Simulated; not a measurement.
## LaSe (rocksalt structure)

The computed numbers are results of PBE with spin–orbit coupling (two-component spinors) in a plane-wave PAW code at 420 eV, Γ-centred 10×10×10 mesh, 0.05 eV Gaussian smearing. The datasets are the program's generated set soft_2.

```
CELL_PARAMETERS angstrom
0.00000 3.05295 3.05295
3.05295 0.00000 3.05295
3.05295 3.05295 0.00000
ATOMIC_POSITIONS crystal
La 0.50000 0.50000 0.50000
Se 0.00000 0.00000 0.00000
```

The start was a prototype's sites filled with these elements; the Crystallography Open Database holds the compound in this structure.

The run above is the reference. The same cell was run again with other input settings; several of them aren't fit for production, so the rows show the settings' effect and aren't properties of the material.

| keys changed | outcome | ΔE (meV/atom) | P (GPa) | gap on the mesh (eV) | cell moment (μB) | largest force component (eV/Å) | SCF iterations | rough core-seconds | new warnings |
| --- | --- | --- | --- | --- | --- | --- | --- | --- | --- |
| none (reference) | converged | 0.0 | 0.0 | metal | 0.00 (no moment typed) | 0.000 | – | – | – |
| basis.ecutwfc: 420 → "800 eV"; hamiltonian.dispersion: "d3bjatm" | converged | – | -2.2 | metal | 0.00 (no moment typed) | 0.000 | 9 | 100 | – |
| hamiltonian.dispersion: "d3bj"; scf.occupations.width: 0.05 → 0.2 | converged | – | -2.4 | metal | 0.00 (no moment typed) | 0.000 | 9 | 30 | – |
| basis.ecutwfc: 420 → "700 eV"; accuracy: "high" | converged | -0.5 | 0.0 | metal | 0.00 (no moment typed) | 0.000 | 10 | 70 | – |
| hamiltonian.xc: "pbe" → "rpbe"; scf.convergence.dr2_threshold: 1e-08 | converged | – | 1.7 | metal | 0.00 (no moment typed) | 0.000 | 10 | 30 | stress scf threshold loose |
| scf.convergence.dr2_threshold: 1e-08; hamiltonian.xc: "pbe" → "r2scan" | converged | – | 0.0 | metal | 0.00 (no moment typed) | 0.000 | 10 | 50 | cutoff below recommended; stress scf threshold loose |
| scf.convergence.dr2_threshold: 1e-08; hamiltonian.dispersion: "d4" | converged | – | -2.1 | metal | 0.00 (no moment typed) | 0.000 | 9 | 30 | stress scf threshold loose |
| scf.convergence.dr2_threshold: 1e-11; scf.eigensolver.kind: "davidson"; scf.mixing.preconditioner: "kerker" | converged | 0.0 | 0.0 | metal | 0.00 (no moment typed) | 0.000 | 13 | 60 | – |

ΔE is the energy with the smearing extrapolated to zero. It is left out where the change alters the Hamiltonian or the spin treatment. The varied runs start from atomic densities (corrected by the program's trained start where that serves), with the default search for lower states unless a row changes it.

(1) What happens with these changes: hamiltonian.xc: "pbe" → "revpbe"?

Answer:

(1) outcome converged, P (GPa) 1.2, gap on the mesh (eV) metal, cell moment (μB) 0.00 (no moment typed), largest force component (eV/Å) 0.000, SCF iterations 9, rough core-seconds 30.

The pair part of a dispersion correction pulls inward (a three-body part mostly pushes out), and in metals and ionic crystals with large ions it often overbinds.

1 further run (cut off, refused for memory, with changed atoms or starts, or in doubt) is left out.
